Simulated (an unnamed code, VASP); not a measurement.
## MnO2: VASP beside the unnamed code

```xyz
3
Lattice="2.8768 0.0000 0.0000 -1.4384 2.4914 0.0000 0.0000 0.0000 5.4465" Properties=species:S:1:pos:R:3 pbc="T T T"
Mn    0.0000    0.0000    0.0000
O     0.0000    1.6609    0.9551
O     1.4384    0.8305    4.4913
```

Alike in both runs: task single point; functional PBE; k mesh 14 × 14 × 6; occupations gaussian, width 0.05 eV; no spin polarisation.

```csv
,VASP,unnamed code
version,VASP 6.6.1,unnamed code
potentials or method,"VASP PAW PBE potentials, release 64 (Mn_pv, O)","scalar-relativistic, plane waves, PAW"
plane-wave cutoff (eV),520,420
valence electrons in the cell,25,27
```

The unnamed code gave:

* gap on the k mesh at the Fermi level (eV): none
* pressure (GPa): -8.0
* largest component of the traceless stress (GPa): 5.13
* rms of the force components (eV/Å): 0.171

Task: What did VASP give for the same quantities?

Result: gap on the k mesh at the Fermi level (eV): none; pressure (GPa): -7.2; largest component of the traceless stress (GPa): 4.65; rms of the force components (eV/Å): 0.139.

Atom by atom the forces differ by 0.032 eV/Å (rms over components). A gap of «none» marks a metal or a gap that the smearing closes. The two sets of potentials don't hold the same shells in valence.

Caveats: an odd number of electrons without spin polarisation forces a metal; a magnetic or distorted state may lie lower; the run has no spin polarisation; semilocal functionals often make such compounds metallic where correlation or magnetic order opens a gap, which also shifts bond lengths. Spin polarisation is off, so any magnetic state and its effect on volume and gap are missing.

Run times:

- unnamed code: 2.3 s of wall time on 2 threads of an Arm Neoverse V2, started by `dft run input.yaml --threads 2 --pin off --max-ram 2662MiB --backend cpu --events-out ev --progress --plain --runs-dir out`.

Each time is that of a single run on a shared host, so it is rough. A run may also have computed things that aren't shown. The unnamed code was a development build.
